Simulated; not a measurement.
**Levels of theory for GeSnHH (chair-type functionalised monolayer)**

All numbers come from a PAW code. Values at 0 K without nuclear motion; no magnetic order is allowed, and the phase may be a hypothetical one.

GeSnHH as a chair-type functionalised monolayer, relaxed with r2SCAN. In-plane lattice: a = 4.340 Å, b = 4.340 Å, γ = 120.0°; thickness between the outer nuclei 4.04 Å. Ge is surrounded by 1 H at 1.54 Å and 3 Sn at 2.62 Å; Sn is surrounded by 1 H at 1.72 Å and 3 Ge at 2.62 Å; H is surrounded by 1 Ge at 1.54 Å; H is surrounded by 1 Sn at 1.72 Å.

```yaml
crystal:
  lattice:
    - [4.34041, 0.00000, 0.00000]
    - [-2.17021, 3.75891, 0.00000]
    - [0.00000, 0.00000, 31.86627]
  atoms:
    - { symbol: Ge, position: [0.33333, 0.66667, 0.32603] }
    - { symbol: Sn, position: [0.66667, 0.33333, 0.30158] }
    - { symbol: H, position: [0.33333, 0.66667, 0.37424] }
    - { symbol: H, position: [0.66667, 0.33333, 0.24757] }
```
Two periodic directions, a and b.

On this one geometry the levels give:
```csv
level,k mesh,gap (eV),kind,edges,least direct gap (eV),rough cost
LDA,12×12×1,0.64,direct,Γ,0.64,23 core-seconds
PBE,12×12×1,0.78,direct,Γ,0.78,30 core-seconds
PBE+SOC,12×12×1,0.64,direct,Γ,0.64,2.3 core-minutes
r2SCAN,12×12×1,1.06,direct,Γ,1.06,60 core-seconds
HSE06,6×6×1,1.42,direct,Γ,1.42,9 core-minutes
HSE06+SOC,6×6×1,1.26,direct,Γ,1.26,40 core-minutes
PBE0,6×6×1,2.02,direct,Γ,2.02,9 core-minutes
r2SCAN0,6×6×1,2.14,direct,Γ,2.14,16 core-minutes
LC-ωPBE,6×6×1 alone,5.59,direct,Γ,5.59,21 core-minutes
```
PBE, PBE+SOC, HSE06+SOC: smearing of 0.02 eV; the others have fixed occupations.
Wave cutoffs: 420 eV, 500 eV (r2SCAN, r2SCAN0).
A mesh marked alone had no extra points solved.
Costs come from shared machines and give only the order; PBE's includes the band path. The runs had 4 threads of Intel(R) Xeon(R) Platinum 8375C CPU @ 2.90GHz (Ice Lake) (shared host).

The HSE06 gap is direct at Γ: 1.42 eV. Spin-orbit coupling changes the PBE gap by -0.141 eV, to 0.64 eV. Spin-orbit coupling changes the HSE06 gap by -0.160 eV, to 1.26 eV.

r2SCAN covers 43 % of the step from PBE to HSE06, while HSE06 needs about 10 times r2SCAN's rough cost (on a coarser mesh). Spin-orbit coupling moves the least or the direct gap by up to 0.16 eV, so it has to be included where a tenth of an eV counts. All these functionals give a gap of the same kind, direct.

Only the levels marked +SOC include spin-orbit coupling.

For some runs the program warns that the potential is rough where the density is thin, which bears on empty states near the vacuum.
